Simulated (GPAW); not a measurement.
The system is VAs.

```
V As
1.0
     3.06811    0.00000    0.00000
     0.00000    3.06811    0.00000
     0.00000    0.00000    3.06811
V As
1 1
Direct
  0.00000 0.00000 0.00000
  0.50000 0.50000 0.50000
```

The cell was built by a generator and needn't be a form met in nature.

Base run:

- Program: GPAW 26.7.0
- Functional: r2SCAN
- Potentials or basis: GPAW PAW data sets (gpaw-data 1.2.1)
- Cutoff: 600 eV
- Basis: pw
- k mesh: 7 × 7 × 7
- Occupations: fermi-dirac, width 0.05 eV
- Spin: collinear spin, ferromagnetic start
- Starting moments: [2.0, 0.0] μB
- Hubbard terms: V d U = 3 eV

Its results: band gap on the k mesh none (metal or under the smearing width); pressure 22.9 GPa; net moment 2.68 μB per cell; site moments V +2.54; As -0.22 μB.

Question: The run is repeated on the same cell with these changes: hubbard terms from V d U = 3 eV to V d U = 5 eV. What comes out?

Answer: Band gap on the k mesh none (metal or under the smearing width); pressure 31.4 GPa; net moment 2.95 μB per cell; site moments V +2.75; As -0.21 μB.

Caveats: the PAW data sets were made with another functional, which shifts forces and pressure a little; the U is typed as a test and isn't derived for this compound; the pressure on the cell as given is tens of GPa (some runs).

Time and hardware: of two timed runs behind this (inputs of 2 atoms), the shorter needed 2.1 min of wall time and the longer 2.4 min, on one thread of Arm Neoverse V1. The hosts were shared with other jobs.
